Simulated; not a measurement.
# Pressure against volume in NiGe₂Pt

It was reached by relaxing an invented guess, and it needn't be the stable form of this composition.

Computed with an electronic-structure code, DFT PBE, scalar-relativistic, plane waves, PAW. Cutoff 420 eV, Γ-centred 8×10×6 mesh (8-atom cell), Gaussian smearing of 0.10 eV, no spin polarisation.

```cif
data_structure
_symmetry_space_group_name_H-M 'P 1'
_symmetry_Int_Tables_number 1
_cell_length_a 5.5130
_cell_length_b 3.6511
_cell_length_c 6.0994
_cell_angle_alpha 90.000
_cell_angle_beta 90.049
_cell_angle_gamma 90.000
_cell_volume 122.77
loop_
_atom_site_label
_atom_site_type_symbol
_atom_site_fract_x
_atom_site_fract_y
_atom_site_fract_z
_atom_site_occupancy
Ni1 Ni 0.50407 0.75000 0.30579 1
Ni2 Ni 0.49593 0.25000 0.69421 1
Ge1 Ge 0.20846 0.75000 0.58447 1
Ge2 Ge 0.79154 0.25000 0.41553 1
Ge3 Ge 0.67324 0.75000 0.90909 1
Ge4 Ge 0.32676 0.25000 0.09091 1
Pt1 Pt 0.00014 0.75000 0.19765 1
Pt2 Pt 0.99986 0.25000 0.80235 1
```

The cell was set to several volumes, with shape and atoms relaxed at each where symmetry leaves them free. Pressure is positive in compression, and energies count from the lowest row. No row has a gap on its mesh.

| row | V (Å³/atom) | P (GPa) | ΔE (meV/atom) |
| --- | --- | --- | --- |
| 1 | 13.505 | 24.58 | 123.5 |
| 2 | 13.965 | ? | ? |
| 3 | 14.426 | 10.01 | 26.8 |
| 4 | 14.886 | 4.53 | 6.2 |
| 5 | 15.347 | 0.00 | 0.0 |
| 6 | 15.807 | -3.73 | 5.6 |
| 7 | 16.267 | -6.78 | 20.9 |
| 8 | 16.881 | -9.93 | 53.2 |

Problem. Find B = −V·ΔP/ΔV from rows 4 and 6 and from rows 1 and 3, and from the two its slope B′ and its value B0 at zero pressure.

Solution. Rows 4 and 6 give −(14.886 + 15.807)/2 × (-3.73 − (4.53))/(15.807 − 14.886) = 137.6 GPa at a mean pressure of 0.40 GPa. Rows 1 and 3 give −(13.505 + 14.426)/2 × (10.01 − (24.58))/(14.426 − 13.505) = 220.9 GPa at a mean pressure of 17.29 GPa. So B′ = (220.9 − 137.6)/(17.29 − (0.40)) = 4.93 and B0 = 137.6 − 4.93 × (0.40) = 135.6 GPa. A third-order Birch–Murnaghan fit to all the energies gives B0 = 136.1 GPa and B′ = 5.5.

Problem. Estimate the pressure and energy of row 2.

Solution. From row 5, V0 = 15.347 × (1 + (0.00)/135.6) = 15.347 Å³/atom. Murnaghan's form P = (B0/B′)·[(V0/V)^B′ − 1] gives (135.6/4.93) × [(15.347/13.965)^4.93 − 1] = 16.29 GPa; the computed pressure is 16.62 GPa, so the estimate is off by -0.33 GPa. The work of compression from row 3, with the mean of the two pressures, gives ΔE = 26.8 + (16.29 + 10.01)/2 × (14.426 − 13.965)/160.2 × 1000 = 64.6 meV/atom (1 eV/Å³ = 160.2 GPa); the computed value is 64.7 meV/atom.

These runs have no spin–orbit coupling, which can matter for Pt. Trial moments died out on the coarse mesh, so the last step has no spin; another magnetic start might hold. All volumes keep the k mesh of the relaxed cell. A later test with randomly moved atoms came back to the same energy, though modes that don't fit the test's cell weren't probed.

Wall time of the runs with 8 atoms in the input, where recorded: PBE single point, 50 s; PBE fixed-volume relaxation (7 runs), 1.8 to 2.7 min each; PBE cell relaxation, 3 min. They ran on 4 threads of Arm Neoverse V1. Launch command: `dft run input.yaml --threads 4 --pin off --max-ram 8192MiB --backend cpu --events-out ev --progress --plain --runs-dir out`. Each time covers all that its run computed. The hosts were shared, so the times are rough. The program was a development build.
